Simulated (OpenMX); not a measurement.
Crystal: AlCl.

```
Al Cl
1.0
     0.00000    2.84863    2.84863
     2.84863    0.00000    2.84863
     2.84863    2.84863    0.00000
Al Cl
1 1
Direct
  0.50000 0.50000 0.50000
  0.00000 0.00000 0.00000
```

The cell was built by a generator and needn't be a form met in nature.

Base run:

* Program: OpenMX 3.8.5
* Functional: LDA
* Potentials or basis: OpenMX 2013 LDA set, Al7.0-s2p2d1, Cl7.0-s2p2d1f1, grid cutoff 300 Ry
* k mesh: 7 × 7 × 7
* Occupations: fermi-dirac, width 0.05 eV
* Spin: no spin polarisation

Its results: pressure 2.8 GPa.

**Question.** The run is repeated on the same cell with these changes: functional from LDA to PBE; potentials or basis from OpenMX 2013 LDA set, Al7.0-s2p2d1, Cl7.0-s2p2d1f1, grid cutoff 300 Ry to OpenMX 2013 PBE set, Al7.0-s2p2d1, Cl7.0-s2p2d1f1, grid cutoff 300 Ry. What comes out?

**Answer.** Pressure 6.4 GPa.

Caveats: the basis of atomic orbitals isn't converged, which shifts pressures, moduli and gaps.

Wall times with 2 atoms in the input: PBE band structure, 91 s; LDA band structure, 1.7 min. They ran on one thread of AMD EPYC 7R43 (Zen 3). Launch command: `openmx AlCl.dat -nt 1 > AlCl.std`. This isn't a like-for-like benchmark. The hosts were shared with other jobs, which can slow a run.
